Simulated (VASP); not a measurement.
# KBr: optical spectrum of independent particles, by functional and spin-orbit coupling

KBr, Pm-3m (no. 221), 2 atoms in the cell.

| Functional | Spin-orbit coupling | ε at zero frequency, electronic | Refractive index at 633 nm | Refractive index at 1064 nm | Direct gap on the mesh (eV) | Time (s) |
|---|---|---|---|---|---|---|
| PBE | no | 3.07 | 1.79 | 1.77 | 4.12 | 3.3 |
| LDA | no | 3.23 | 1.84 | 1.81 | 3.75 | 3.2 |
| PBEsol | no | 3.14 | 1.81 | 1.78 | 3.97 | 3.5 |
| r2SCAN | no | 2.83 | 1.71 | 1.69 | 4.86 | 15 |
| RPBE | no | 2.97 | 1.76 | 1.73 | 4.43 | 3.5 |
| PBE | yes | 3.08 | 1.79 | 1.77 | 3.96 | 14 |

Limits: this is another structure than the stable one of the compound; the pull between electron and hole is left out; the onset follows the functional's gap, which semilocal functionals usually make too small.

## Input of the first row

INCAR:
```
  PREC = Accurate
  ENCUT = 300
  ISMEAR = 0
  SIGMA = 0.02
  EDIFF = 1E-7
  LASPH = True
  KPAR = 4
  LWAVE = True
  LCHARG = False
  LOPTICS = True
  ALGO = Normal
  NBANDS = 24
  NEDOS = 2000
  CSHIFT = 0.1
  GGA = PE
```

KPOINTS:
```
k-points
0
Gamma
  8 8 8
```

POSCAR:
```
KBr
1.0
    4.0434990000      0.0000000000      0.0000000000
    0.0000000000      4.0434990000      0.0000000000
    0.0000000000      0.0000000000      4.0434990000
Br K
1 1
Direct
    0.5000000000      0.5000000000      0.5000000000
    0.0000000000      0.0000000000      0.0000000000
```

Commands:
```
cat potpaw_PBE.64/Br/POTCAR potpaw_PBE.64/K_sv/POTCAR > POTCAR
mpirun -np 4 vasp_std > vasp.out
```

Changes of the last row against the first:
```
- NBANDS = 24
+ NBANDS = 48
+ LSORBIT = True
+ MAGMOM = 6*0
+ GGA_COMPAT = False
- mpirun -np 4 vasp_std > vasp.out
+ mpirun -np 4 vasp_ncl > vasp.out
```

VASP 6.6.1 took 3.3 s on 4 cores (Intel Xeon 6975P-C (Granite Rapids)), a shared host.
